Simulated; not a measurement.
## Field gradients at the nuclei of SnBr₂

```yaml
crystal:
  lattice:
    - [4.39510, 0.00000, 0.00000]
    - [-2.19755, 3.80627, 0.00000]
    - [0.00000, 0.00000, 7.20583]
  atoms:
    - { symbol: Sn, position: [0.00000, 0.00000, 0.00000] }
    - { symbol: Br, position: [0.33333, 0.66667, 0.23019] }
    - { symbol: Br, position: [0.66667, 0.33333, 0.76981] }
```

Atoms are numbered in the order listed.

The structure comes from a relaxation in the same program, started in the CdI2 type, and has space group P-3m1. Whether it is a known phase or the ground state wasn't checked.

All numbers are computed: DFT, PBE, all-electron PAW with datasets made for the crystal, scalar-relativistic; DFT, PBE, PAW with the program's default frozen-core files, scalar-relativistic.

For the crystal-made all-electron datasets (AE datasets): a Γ-centred 11×11×6 k mesh, Fermi–Dirac smearing of 0.03 eV, cutoff 240 eV (chosen by the program for this cell), no spin polarisation. PAW takes a cutoff of 420 eV at this cell. The runs share mesh, smearing and spin set-up.

No spin–orbit coupling: at heavy atoms the gradients can be off by tens of per cent for that reason.

Vzz is the principal value of largest size of the traceless field-gradient tensor, in 10²¹ V/m², and η = (Vxx − Vyy)/Vzz with |Vzz| ≥ |Vyy| ≥ |Vxx|.

Q: Give the field gradient at each independent site.

A: 
```
site  site symmetry  Vzz (η), AE datasets      Vzz (η), PAW
 Sn1           -3m.       2.40 (η = 0.00)   2.32 (η = 0.00)
 Br2            3m.      -1.80 (η = 0.00)  -1.83 (η = 0.00)
```

Q: With Q(Sn-119, excited state) = -0.132 b and Eγ = 23.875 keV, what Mössbauer quadrupole splitting follows at Sn1 from AE datasets?

A: ΔEQ = (eQVzz/2)(1 + η²/3)^½ c/Eγ = -0.20 mm/s.

Cost: of two timed runs behind this (inputs of 3 atoms), the shorter needed 25 s of wall time and the longer 35 s, on one thread (processor not recorded). Launch command: `dft run input.yaml --threads 1 --pin off --max-ram 3072MiB --backend cpu --events-out ev --progress --plain --runs-dir out`. The program was a development build.
